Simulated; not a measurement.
Theory: DFT PBE, scalar-relativistic, plane waves, PAW, and for the lanthanide a 4f-in-core norm-conserving potential. All cells share a 660 eV cutoff and Γ-centred k meshes spaced at most about 0.3 Å⁻¹ (about 0.25 or finer for metals, 2π included). No spin polarisation.

Each guess is relaxed in cell and atoms at zero pressure, on a coarse mesh first where it starts far from rest and then on a converged one. The steps can't lower the symmetry of the start, but it can rise. Energies are static (0 K, no zero-point motion).

Two unrelaxed guesses for Pr3F:

Guess 1.

```
Pr F
1.0
     3.60704   -3.84665    0.00000
     3.60704    3.84665    0.00000
     0.00000    0.00000    4.30160
Pr F
3 1
Cartesian
  1.8035 1.9233 2.1508
  1.8035 -1.9233 2.1508
  0.0000 0.0000 2.1508
  3.6070 0.0000 0.0000
```

Guess 2.

```
Pr F
1.0
     5.71645    0.00000    0.00000
     0.00000    5.71645    0.00000
     0.00000    0.00000    5.71645
Pr F
6 2
Direct
  0.25000 0.00000 0.50000
  0.50000 0.75000 0.00000
  0.75000 0.00000 0.50000
  0.50000 0.25000 0.00000
  0.00000 0.50000 0.75000
  0.00000 0.50000 0.25000
  0.00000 0.00000 0.00000
  0.50000 0.50000 0.50000
```

Task: Which guess leads to the lower structure, and by how much?

Result: Guess 2 ends lower, by 135 meV/atom. Guess 1: Cmmm at 29.8 Å³/atom → P4/mmm at 31.1 Å³/atom; Guess 2: Pm-3n at 23.4 Å³/atom → Pm-3n at 30.1 Å³/atom. Counting Pr atoms around F (those within 1.25 times the shortest such distance or 1.15 times the sum of covalent radii, 1.27 where that leaves under three; the shortest distance is added where it exceeds 1.18 times the sum of covalent radii), the end of guess 1 has F 8 from 3.5 Å and the end of guess 2 has F 12 from 3.5 Å. End of guess 1. Conventional cell: a = 6.050 Å, c = 3.400 Å. Pr on a site of symmetry mmm has 2 Pr at 3.03 Å, 2 Pr at 3.40 Å, 4 F at 3.47 Å and 4 Pr at 4.28 Å; Pr on a site of symmetry 4/mmm is surrounded by 4 Pr at 3.03 Å and 2 Pr at 3.40 Å; F is surrounded by 2 F at 3.40 Å and 8 Pr at 3.47 Å. End of guess 2. Conventional cell: a = 6.222 Å. Around Pr lie 2 Pr at 3.11 Å, 4 F at 3.48 Å and 8 Pr at 3.81 Å; F has 12 Pr at 3.48 Å.

Ends held by symmetry can be saddle points. Neither end is the lowest form computed: that has space group P6_3/mmc (No. 194) and lies 0.34 eV/atom below the better end. Some structure types and database cells were kept out of the candidates from the start, so a known form may be missing.

The lanthanide is trivalent by construction, without f bands, f moments or other valences.
